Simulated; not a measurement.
A simulated pattern of a form of ScTaN₂. Kinematic powder pattern with Cu Kα radiation (1.5418 Å), neutral-atom form factors and the Lorentz–polarisation factor, no thermal motion; peaks from 8° to 90° over 1 % of the strongest.

```csv
2θ (°),d (Å),I (%)
17.14,5.172,81
33.60,2.667,48
34.69,2.586,32
35.10,2.557,93
40.63,2.220,100
44.40,2.040,23
53.12,1.724,4.5
53.42,1.715,14
58.54,1.577,33
59.09,1.563,32
62.02,1.496,18
69.72,1.349,6.4
69.87,1.346,13
70.37,1.338,26
70.62,1.334,13
73.20,1.293,5.5
74.18,1.278,16
76.08,1.251,5.3
76.81,1.241,4.9
83.47,1.158,8.0
83.70,1.155,4.2
87.96,1.110,10
89.80,1.092,3.4
```

The cell is a computed one, relaxed with DFT PBE, scalar-relativistic, plane waves, PAW, from a structure search; it needn't be the ground state.

Q: Which cell and structure give it?

A: Space group R-3m (No. 166), trigonal, a = 3.127 Å, c = 15.516 Å. Sc has 6 N at 2.24 Å, 6 Sc at 3.13 Å and 6 Ta at 3.15 Å; around Ta lie 6 N at 2.20 Å, 6 Ta at 3.13 Å and 6 Sc at 3.15 Å; around N lie 3 Ta at 2.20 Å and 3 Sc at 2.24 Å.

```cif
data_structure
_symmetry_space_group_name_H-M 'R-3m:H'
_symmetry_Int_Tables_number 166
_cell_length_a 3.1267
_cell_length_b 3.1267
_cell_length_c 15.5164
_cell_angle_alpha 90.000
_cell_angle_beta 90.000
_cell_angle_gamma 120.000
_cell_volume 131.37
loop_
_atom_site_label
_atom_site_type_symbol
_atom_site_symmetry_multiplicity
_atom_site_Wyckoff_symbol
_atom_site_fract_x
_atom_site_fract_y
_atom_site_fract_z
_atom_site_occupancy
Sc1 Sc 3 b 0.66667 0.33333 0.83333 1
Ta1 Ta 3 a 0.00000 0.00000 0.00000 1
N1 N 6 c 0.33333 0.66667 0.91855 1
```

This is the computed cell; others can give like lines, and the light atoms scatter too little for the pattern to fix their sites.

Run time: one of the runs behind this, the PBE cell relaxation (4 atoms in its input), took 31 s of wall time on one thread of Arm Neoverse V2, with a peak memory of 0.46 GiB. The command was `dft run input.yaml --threads 1 --pin off --max-ram 2560MiB --backend cpu --events-out ev --progress --plain --runs-dir out`. The host was shared, and the program was a development build.
